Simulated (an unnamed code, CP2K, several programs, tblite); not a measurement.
Energy against volume for Ga3Bi2P, ordered on the zincblende lattice (I-4m2) with 6 atoms a cell, at fixed shape and fractional coordinates, computed by several methods (PBE and r2SCAN, where shown, with plane waves in the unnamed code); the cell shown is that of r2SCAN. With free coordinates or axes held, a curve is too stiff, and on another method's shape its minimum isn't the method's own volume. It is tetragonal, I-4m2 (No. 119); a = 4.265 Å, c = 18.244 Å in the conventional setting, 27.66 Å³ an atom. Around P lie 4 Ga at 2.48 Å; around Ga lie 2 P at 2.48 Å and 2 Bi at 2.70 Å; around Bi lie 4 Ga at 2.69–2.70 Å; around Ga lie 4 Bi at 2.69 Å. Spin-unpolarised throughout. Whether this structure exists isn't addressed. Energies count from each curve's lowest point; fits are third-order Birch-Murnaghan.

```
P Ga Bi
1.0
    -2.13251    2.13251    9.12219
     2.13251   -2.13251    9.12219
     2.13251    2.13251   -9.12219
P Ga Bi
1 3 2
Direct
  0.00000 0.00000 0.00000
  0.56910 0.06910 0.50000
  0.25000 0.75000 0.50000
  0.93090 0.43090 0.50000
  0.65975 0.65975 0.00000
  0.34025 0.34025 0.00000
```

PBE/SZV (CP2K), on the shape of the cell shown:

| V (Å³/atom) | E (meV/atom) |
| --- | --- |
| 24.337 | 194.20 |
| 25.997 | 91.67 |
| 27.656 | 34.39 |
| 29.315 | 3.06 |
| 30.975 | 0.00 |

The lowest point is an end point, so the minimum isn't bracketed.

GFN2-xTB (tblite), on the shape of the cell shown, as a cluster of 48 atoms at the zone centre:
```csv
V (Å³/atom),E (meV/atom)
24.337,386.65
25.997,212.13
27.656,99.05
29.315,31.90
30.975,0.00
```
The lowest point is an end point, so the minimum isn't bracketed.

Task: r2SCAN, on the shape of its own relaxed cell, gives
```
V (Å³/atom)  E (meV/atom)
     25.997         18.34
     26.826          4.30
     27.656          0.00
     28.486          3.89
     29.315         14.67
```
What equilibrium volume and bulk modulus follow?

Result: V₀ = 27.65 Å³ an atom and B₀ = 53 GPa.

PBE/DZVP (CP2K), on the shape of the cell shown:
```tsv
V (Å³/atom)	E (meV/atom)
24.337	141.15
25.997	62.03
27.656	21.36
29.315	0.00
30.975	1.99
```
The points scatter about a smooth fit, so no fit is quoted.

GFN1-xTB (tblite), on the shape of the cell shown, as a cluster of 48 atoms at the zone centre:

| V (Å³/atom) | E (meV/atom) |
| --- | --- |
| 24.337 | 507.74 |
| 25.997 | 282.36 |
| 27.656 | 136.81 |
| 29.315 | 47.87 |
| 30.975 | 0.00 |

The lowest point is an end point, so the minimum isn't bracketed.

Wall-clock times, where recorded: r2SCAN single point in the unnamed code (5 runs, 6 atoms), 38 to 42 s each on 2 threads. They ran on Arm Neoverse V1. Each time covers all that its run computed. The hosts were shared with other jobs. The unnamed code was a development build.
